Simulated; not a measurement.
Theory: DFT PBE, scalar-relativistic, plane waves, PAW. All cells share a 420 eV cutoff and Γ-centred k meshes spaced at most about 0.3 Å⁻¹ (about 0.25 or finer for metals, 2π included). No spin polarisation in the final relaxations.

These are static total energies at zero pressure. All come from trial cells, and lower structures may exist.

Question: Order these relaxed structures of YSb by energy, lowest first, with the energy over the lowest of them.
A.

```xyz
2
Lattice="0.0000 3.4753 3.4753 3.4753 0.0000 3.4753 3.4753 3.4753 0.0000" Properties=species:S:1:pos:R:3 pbc="T T T"
Y     5.2130    5.2130    5.2130
Sb    0.0000    0.0000    0.0000
```

B.

```xyz
4
Lattice="4.3047 0.0000 0.0000 0.0000 4.3047 0.0000 0.0000 0.0000 8.5140" Properties=species:S:1:pos:R:3 pbc="T T T"
Y     0.0000    2.1523    0.0000
Y     2.1523    0.0000    4.2570
Sb    2.1523    2.1523    2.1285
Sb    2.1523    2.1523    6.3855
```

Answer: A (0 meV/atom), B (362 meV/atom). Forms: A zinc blende type, F-43m; B P4_2/mmc. Counting Sb atoms around Y (those within 1.25 times the shortest such distance or 1.15 times the sum of covalent radii): A has Y 4; B has Y 4.

Spin–orbit coupling, which can matter for Sb, is left out. Cells relaxed within their symmetry can be saddle points. The part of the Crystallography Open Database at hand lists YSb in space group No. 225, which no cell shown has. Some structure types and database cells were kept out of the candidates from the start, so a known form may be missing.

Time and hardware: of two of the runs behind this (PBE cell relaxation; inputs of 2 to 4 atoms), the shorter took 86 s of wall time and the longer 4.1 min, on one thread of Arm Neoverse V1 or Intel Xeon Platinum 8375C (Ice Lake). Launch command: `dft run input.yaml --threads 1 --pin off --max-ram 2048MiB --backend cpu --events-out ev --progress --plain --runs-dir out`. The hosts were shared with other jobs. The program was a development build.
